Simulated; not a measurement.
## Two states of MnF$_{2}$

```
Mn F
1.0
     0.00000    4.88380    4.88380
     2.44190    0.00000    2.44190
     2.44190    2.44190    0.00000
Mn F
2 4
Cartesian
  0.0000 0.0000 0.0000
  0.0000 2.4419 2.4419
  1.2210 1.2210 1.2210
  1.2210 3.6629 3.6629
  3.6629 3.6629 3.6629
  3.6629 6.1048 6.1048
```

Method: r2SCAN, with U_eff = 1.28 eV on Mn d (all-electron-ortho-atomic projectors); PAW, plane waves to 500 eV, 3×6×6 Γ-centred mesh, fermi-dirac occupations (width 0.1 eV), atoms fixed.

State A: Mn1 up, Mn2 down (collinear spin). State B: Mn1 up, Mn2 up (collinear spin).

Question: Which state is lower, and how do they differ?

Answer: State A is lower by 5.4 meV an atom at zero smearing.

| state | free energy (meV/atom) | largest moment in a small sphere (μB) | net moment (μB/cell) | gap on mesh (eV) | pressure (GPa) | largest force (eV/Å) |
| --- | --- | --- | --- | --- | --- | --- |
| A | 0.0 | 4.26 | 0.00 | 3.98 | 29.2 | 0.06 |
| B | 5.4 | 4.27 | 10.00 | 3.25 | 29.6 | 0.00 |

Origin: a known structure type with other elements, at an estimated volume, so it need not be a known compound. Caveats: atoms or cell far from equilibrium; an odd or shifted mesh can miss the band edges, so this level's true gap may be smaller.

Of two timed runs behind this (inputs of 6 atoms), the shorter took 53 s of wall time and the longer 72 s, on one thread (processor not recorded). The program was a development build.
